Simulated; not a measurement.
Competing defect configurations in rocksalt RbCl, charge +1

Calculated with an electronic-structure code (density functional theory, PAW, plane waves); no spin–orbit coupling unless a column names it. Supercell Cl33Rb32, charge +1, a = 13.093 Å, b = 13.093 Å, c = 13.093 Å, α = 90.00°, β = 90.00°, γ = 90.00°, the single k point (¼, ¼, ¼) without its symmetry partners. All starts hold the same atoms, so total energies compare directly. Each was relaxed with PBEsol in a fixed cell; other functionals are single points on PBEsol atoms.

Starts (places in fractions of the cell):
- start 1: Cl started midway between two neighbours at (0.375, 0.500, 0.500)
- start 2: an added Cl started as a split pair with a Rb atom at (0.500, 0.500, 0.500)
- start 3: Cl started in the widest void at (0.375, 0.375, 0.375)
- start 4: Cl started at a second open point at (0.375, 0.500, 0.375)
- start 5: an added Cl started as a split pair with a Cl atom at (0.250, 0.500, 0.500)
- start 6: Cl started on a Rb site and Rb started in the widest void, 2.83 Å apart on the ideal sites at (0.500, 0.500, 0.500; 0.375, 0.375, 0.375)

Problem. Which start is likely to end lowest, and by about how much?

Solution. All starts ended in one structure, by their energies and neighbours.

| start | PBEsol energy above the lowest (eV) | HSE06 energy above the lowest (eV) | moment (μB; PBEsol, HSE06) | nearest atoms at the end (Å) |
| --- | --- | --- | --- | --- |
| start 1 | 0.00 | 0.00 | 0 (no spin) | Cl 2.27, Rb 3.30, Rb 3.30, Rb 3.37 |
| start 2 | 0.00 | 0.00 | 0 (no spin) | Cl 2.27, Cl 2.27, Rb 3.00, Rb 3.01 |
| start 3 | 0.00 | 0.00 | 0 (no spin) | Cl 2.27, Cl 2.27, Rb 3.01, Rb 3.01 |
| start 4 | 0.00 | 0.00 | 0 (no spin) | Cl 2.27, Cl 2.27, Rb 3.00, Rb 3.00 |
| start 5 | 0.00 | 0.00 | 0 (no spin) | Cl 2.27, Cl 2.27, Rb 3.01, Rb 3.01 |
| start 6 | 0.00 | 0.00 | 0 (no spin) | Cl 2.27, Cl 2.27, Rb 3.01, Rb 3.01 |

In start 1, start 3, start 6 an atom moved over 1.2 Å, so the end is another structure than the start's name says.

Nearest atoms count from the first placed atom, else from the first vacant site. Each end is a point of small forces, not tested as a minimum, and a lower structure may exist that no start reached.

Wall-clock times with 65 atoms in the input: PBEsol relaxation (6 runs), 10 to 39 s each; HSE06 single point (6 runs), 40 to 43 s each. They ran on one NVIDIA GB300 GPU, with 8 threads of Arm Neoverse V2. Launch command: `dft run in.yaml --threads 8 --pin off --max-ram 118750MiB --runs-dir r --events-out ev --progress --plain --backend cuda --devices 0,`. This isn't a like-for-like benchmark. The hosts were shared, and the program was a development build.
